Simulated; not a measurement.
**Two states of LiNiS2**

```
CELL_PARAMETERS angstrom
0.86335 -4.98193 2.87326
7.39230 -3.24472 0.00000
6.52895 -1.73721 2.87326
ATOMIC_POSITIONS crystal
Ni 0.00000 0.00000 0.00000
Ni 0.50000 0.50000 0.50000
Li 0.00000 0.00000 0.50000
Li 0.50000 0.50000 0.00000
S 0.47200 0.00000 0.79200
S 0.97200 0.50000 0.29200
S 0.02800 0.50000 0.70800
S 0.52800 0.00000 0.20800
```

The numbers come from plane-wave PAW DFT: r2SCAN, with U = 6.69 eV and J = 0.86 eV on Ni d (all-electron-ortho-atomic projectors), 500 eV, 4×6×6 Γ-centred k points, fermi-dirac occupations (width 0.0436 eV). Nothing was relaxed.

State A: Ni1 up, Ni2 up (collinear spin). State B: Ni1 up, Ni2 down (collinear spin).

Problem. Which state is lower, and how do they differ?

Solution. State A is lower by 15.4 meV an atom at zero smearing.

| state | free energy (meV/atom) | largest moment in a small sphere (μB) | net moment (μB/cell) | gap on mesh (eV) | pressure (GPa) | largest force (eV/Å) |
| --- | --- | --- | --- | --- | --- | --- |
| A | 0.0 | 1.50 | 2.14 | metal | 6.4 | 1.20 |
| B | 15.4 | 1.50 | 0.00 | metal | 6.5 | 1.23 |

Origin: a known structure type with other elements, at an estimated volume, so it need not be a known compound. Caveats: another magnetic order, which this cell may not hold, can open a gap; the k mesh is coarse if the cell is a metal.

Of two timed runs behind this (inputs of 8 atoms), the shorter needed 2.2 min of wall time and the longer 2.3 min, on one thread (processor not recorded). The program was a development build.
